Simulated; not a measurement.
HfO2 as a 2H monolayer at its r2SCAN geometry, run at 3 levels of theory. Note: simulated data, non-magnetic, for a generated structure that need not be the stable one.

The PBE+SOC input:
```yaml
crystal:
  lattice:
    - [3.095937032, 0.0, 0.0]
    - [-1.547968516, 2.6811601182, 0.0]
    - [0.0, 0.0, 29.6840926408]
  atoms:
    - { symbol: Hf, position: [0.3333333333, 0.6666666667, 0.3031926934] }
    - { symbol: O, position: [0.6666666667, 0.3333333333, 0.3420375765] }
    - { symbol: O, position: [0.6666666667, 0.3333333333, 0.2643478104] }
  periodic: [true, true, false]
kpoints:
  mp_grid: { grid: [12, 12, 1] }
  band_path:
    path:
      - [0.0, 0.0, 0.0]
      - [0.5, 0.0, 0.0]
      - [0.3333333333, 0.3333333333, 0.0]
      - [0.15625, 0.15625, 0.0]
      - [0.255208, 0.255208, 0.0]
      - [0.2333333333, 0.2333333333, 0.0]
    npoints: 1
hamiltonian:
  xc: pbe
scf:
  occupations: { method: fixed }
  n_extra_bands: 8
magnetization:
  noncollinear: true
  spin_orbit: true
output:
  forces: true
  stress: true
  eigenvalues: true
  write_density: true
  write_potential: true
  elf: true
  volumetric_format: npy
```

Main results, then, where recorded, the levels near the gap in eV from the Fermi energy (columns number the bands from 0), one row a point of the path (Γ, M, K, K–Γ (0.53), K–Γ (0.23), K–Γ (0.30)):
```
Crystal: 3 atoms, lattice volume = 246.399 Å³
Symmetry: 12 space group operations + 12 with time reversal
Magnetic group: BNS 187.210 (UNI 1440)
```
```
Basis set: ecut = 420 eV, 4803 PW (Γ)
k-points: 19 of 144 (time reversal used)
SCF 1 converged in 9 iterations: F = -16877.975107 eV  dr2 = 6.38e-9
Free energy (F): -16877.975107 eV
Fermi energy:    -8.128996 eV
--- Forces (eV/Å), atoms counted from 1 ---
  atom   1  Hf      0.00000      0.00000      0.00000
  atom   2  O       0.00000      0.00000      0.42265
  atom   3  O       0.00000      0.00000    -0.42265
--- 2D stress c σ (N/m, compression-positive) ---
        1.987103       0.000000       0.000000
        0.000000       1.987103       0.000000
        0.000000       0.000000       0.000000
  P = ½ c Tr σ = 1.9871 N/m
```
```tsv
band_32	band_33	band_34	band_35	band_36	band_37	band_38	band_39	band_40	band_41	band_42	band_43
-1.787	-1.787	-1.752	-1.752	-0.218	-0.218	3.684	3.684	5.414	5.414	6.070	6.070
-2.801	-2.801	-1.620	-1.620	-0.092	-0.092	2.514	2.514	6.374	6.374	7.120	7.120
-2.785	-2.377	-1.476	-1.416	-0.247	-0.232	2.029	2.244	5.030	5.046	7.677	7.916
-2.427	-2.197	-2.078	-2.041	-0.002	0.001	2.621	2.685	6.192	6.324	6.641	6.795
-2.308	-1.927	-1.733	-1.667	-0.124	-0.119	1.989	2.138	5.740	5.779	7.218	7.400
-2.248	-1.907	-1.809	-1.764	-0.078	-0.077	2.025	2.149	6.048	6.091	7.008	7.161
```

The PBE+SOC gap is indirect, 1.99 eV (K–Γ (0.53 of the way from K) to K–Γ (0.23 of the way from K)), below the direct gap of 2.10 eV at K–Γ (0.25 of the way from K).

HSE06+SOC. Against the first input these blocks differ (the band path and keys that only write files left aside):
```yaml
kpoints:
  mp_grid: { grid: [6, 6, 1] }
hamiltonian:
  xc: hse06
output:
  eigenvalues: true
```

```
Basis set: ecut = 420 eV, 4803 PW (Γ)
k-points: 7 of 36 (time reversal used)
SCF 1 stopped early in 6 iterations: F = -16877.979161 eV  dr2 = 3.57e-5
Exchange kernel: α = 0.2500, screened, ω = 0.2079 Å⁻¹, Wigner–Seitz truncation, v(0) = 1043.7413 eV·Å³, q-mesh 6×6×1
SCF 2 stopped early in 7 iterations: F = -16861.228061 eV  dr2 = 1.08e-6
hybrid outer 1: dexx = +1.984e-2 eV, tail = 9.32e-4 eV
SCF 3 converged in 4 iterations: F = -16861.227466 eV  dr2 = 1.35e-8
hybrid outer 2: dexx = +1.892e-6 eV, tail = 1.96e-7 eV, Δε = 6.29e-3 eV
Free energy (F): -16861.227466 eV
Fermi energy:    -9.377306 eV
```
```tsv
band_32	band_33	band_34	band_35	band_36	band_37	band_38	band_39	band_40	band_41	band_42	band_43
-1.787	-1.787	-1.708	-1.708	-0.221	-0.221	5.174	5.174	7.212	7.212	7.886	7.886
-2.940	-2.940	-1.613	-1.613	-0.122	-0.122	3.972	3.972	8.258	8.258	8.912	8.912
-3.031	-2.433	-1.466	-1.358	-0.299	-0.283	3.510	3.718	6.811	6.827	9.536	9.771
-2.475	-2.238	-2.126	-2.055	-0.007	0.003	4.155	4.212	7.901	8.045	8.452	8.625
-2.371	-1.966	-1.756	-1.650	-0.149	-0.147	3.488	3.629	7.558	7.594	9.018	9.195
-2.300	-1.943	-1.841	-1.761	-0.099	-0.093	3.532	3.648	7.885	7.922	8.784	8.928
```

The HSE06+SOC gap is indirect, 3.48 eV (K–Γ (0.53 of the way from K) to K–Γ (0.23 of the way from K)), below the direct gap of 3.62 eV at K–Γ (0.30 of the way from K).

**Question.** Another run on the same cell gave
```
Basis set: ecut = 420 eV, 4803 PW (Γ)
k-points: 7 of 36 (time reversal used)
SCF 1 stopped early in 4 iterations: F = -16859.349561 eV  dr2 = 4.25e-5
SCF 2 stopped early in 7 iterations: F = -16857.099409 eV  dr2 = 6.21e-6
hybrid outer 1: dexx = +2.669e-2 eV, tail = 1.05e-3 eV
SCF 3 converged in 7 iterations: F = -16857.098949 eV  dr2 = 1.52e-10
hybrid outer 2: dexx = +4.140e-6 eV, tail = 2.11e-7 eV, Δε = 7.16e-3 eV, ΔF = 2.27e-3 eV/Å
SCF 4 converged in 2 iterations: F = -16857.098949 eV  dr2 = 1.61e-9
hybrid outer 3: dexx = +2.923e-9 eV, tail = 1.31e-8 eV, Δε = 1.58e-4 eV, ΔF = 1.02e-4 eV/Å
Free energy (F): -16857.098949 eV
Fermi energy:    -9.788961 eV
--- Forces (eV/Å), atoms counted from 1 ---
  atom   1  Hf      0.00000      0.00000      0.00000
  atom   2  O       0.00000      0.00000    -0.19676
  atom   3  O       0.00000      0.00000      0.19676
--- 2D stress c σ (N/m, compression-positive) ---
        0.497256       0.000000       0.000000
        0.000000       0.497256       0.000000
        0.000000       0.000000       0.000000
  P = ½ c Tr σ = 0.4973 N/m
```
```tsv
band_16	band_17	band_18	band_19	band_20	band_21
-1.740	-1.740	-0.220	5.918	8.023	8.842
-3.020	-1.606	-0.122	4.741	9.141	9.600
-2.690	-1.435	-0.290	4.372	7.605	10.406
-2.325	-2.113	0.003	4.953	8.792	9.397
-2.114	-1.745	-0.146	4.317	8.383	9.848
-2.040	-1.867	-0.093	4.350	8.733	9.580
```
Which level of theory and mesh gave it?

**Answer.** It is PBE0, judged by the exchange loop and the size of the gap (a near hybrid could fit too), on 6×6×1; the blocks that differ from the first input, but for the band path:
```yaml
kpoints:
  mp_grid: { grid: [6, 6, 1] }
hamiltonian:
  xc: pbe0
scf:
  occupations: { method: fixed }
  n_extra_bands: 4
```
(magnetization left out)
The PBE0 gap is indirect, 4.31 eV (K–Γ (0.53 of the way from K) to K–Γ (0.23 of the way from K)), below the direct gap of 4.44 eV at K–Γ (0.30 of the way from K). The mean stress, +0.5 N/m, is small, and the program warns that its thresholds are loose for a hybrid's stress.

Small level splittings and stresses of the hybrids carry the error of their coarser meshes.

Totals of different functionals, or with and without spin-orbit coupling, can't be compared.

Only the levels marked +SOC include spin-orbit coupling.

The meshes of the hybrids are coarse, so their gaps aren't converged to the digits shown.

For some runs the program warns that the potential is rough where the density is thin, which bears on empty states near the vacuum.

Time and hardware: 6 timed runs behind this (inputs of 3 atoms) needed 7 to 29 s of wall time each (median 8.2 s), on 2 threads of AMD EPYC 7R13 (Zen 3), plus one NVIDIA H100 GPU for 5 of the runs. Of these: PBE band structure, 7.1 s on 2 threads; r2SCAN relaxation, 7.5 s on one NVIDIA H100 GPU, with 2 threads; PBE relaxation, 9 s on one NVIDIA H100 GPU, with 2 threads; PBE0 single point, 23 s on one NVIDIA H100 GPU, with 2 threads. This isn't a like-for-like benchmark. The hosts were shared, and the program was a development build.
